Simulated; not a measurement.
Trial structures of Si2Br: starts and ends

Theory: DFT PBE, scalar-relativistic, plane waves, PAW. Settings: cutoff 420 eV, Γ-centred meshes spaced at most about 0.3 Å⁻¹, and about 0.25 Å⁻¹ or finer for metals (2π included), Gaussian smearing. No spin polarisation in the final relaxations.

Each guess was relaxed in cell and atoms at zero pressure, within the symmetry of its start. Temperature and zero-point effects are left out. Coordination counts Br atoms around Si (those within 1.25 times the shortest such distance or 1.15 times the sum of covalent radii; the shortest distance is added where it is long for a bond; a slash parts the counts of unlike sites).

```tsv
guess	made from	start group	V start (Å³/atom)	end group	V end (Å³/atom)	coordination at the end	gap on mesh (eV)	E over the lowest end (meV/atom)
1	random cell	P6/mmm	22.1	P6/mmm (AlB2)	22.8	Si 6 from 3.4 Å	0	291
2	random cell	R-3m	22.4	R-3m	25.4	Si 1	0	0
3	Zr2Co type	I4/mcm	27.2	?	?	?	?	?
4	AuI2 type	P4_2/mmc	25.4	P4_2/mmc	21.8	Si 2 from 2.7 Å	0	746
5	GdRh2 type	Fd-3m	21.1	Fd-3m	19.4	Si 6 from 3.2 Å	0	640
6	Ga2Au type	Fm-3m	21.5	Fm-3m (anti-fluorite)	23.8	Si 4 from 2.9 Å	0	1292
7	Cu2Se type	F-43m	20.0	F-43m	22.0	Si 4 from 2.8 Å/6 from 3.2 Å	0	683
```

Guess 3 as it starts:

```
Si Br
1.0
    -3.61046    3.61046    3.13050
     3.61046   -3.61046    3.13050
     3.61046    3.61046   -3.13050
Si Br
4 2
Direct
  0.67040 0.17040 0.84080
  0.17040 0.32960 0.50000
  0.32960 0.82960 0.15920
  0.82960 0.67040 0.50000
  0.25000 0.25000 0.00000
  0.75000 0.75000 0.00000
```

Q: Fill in the missing row: what does this guess relax into, and where does it rank?

A: It ends in space group P4/mmm (No. 123), with a = 3.536 Å, c = 5.175 Å, 21.6 Å³/atom and no gap. It lies 0.37 eV/atom over the lowest end, above guess 1 and below guess 5. Counting Br atoms around Si, this end has Si 4 from 3.1 Å and the lowest (guess 2) has Si 1. This end and the lowest (guess 2) both hold Si–Si nets.

```
Si Br
1.0
     3.53590    0.00000    0.00000
     0.00000    3.53590    0.00000
     0.00000    0.00000    5.17541
Si Br
2 1
Cartesian
  1.7680 0.0000 0.0000
  0.0000 1.7680 0.0000
  0.0000 0.0000 2.5877
```

Energies over the elements count from the elements' standard structures at the same level, with no fitted energy shifts. The references include crystalline Br.

Q: Is the lowest end bound against the elements?

A: Too close to call: its formation energy is +0.02 eV/atom. The formation energy is too near zero to say whether this cell lies below the elements.

Weakly bound directions are ill-defined at this level, which has no dispersion term (P6/mmm), and this can change margins and order among such cells. In R-3m, P6/mmm, P4/mmm, F-43m, Fm-3m an odd number of electrons in the primitive cell allows no gap without spin; a larger cell or a magnetic state could open one. A magnetic state wasn't ruled out in cells without spin, among them R-3m, P6/mmm, P4/mmm, Fd-3m, F-43m and others. The reference form of Br is held partly by dispersion forces, which this level lacks. Cells relaxed within their symmetry can be saddle points. A lower structure may well exist outside this small set. Some structure types and database cells were kept out of the candidates from the start, so a known form may be missing.

Timing: 7 of the runs behind this (PBE cell relaxation; inputs of 3 to 6 atoms) needed 6.4 to 42 s of wall time each (median 14 s), on one thread of Intel Xeon 6975P-C (Granite Rapids). Launch command: `dft run input.yaml --threads 1 --pin off --max-ram 2560MiB --backend cpu --events-out ev --progress --plain --runs-dir out`. The hosts were shared, so the times are rough. The program was a development build.
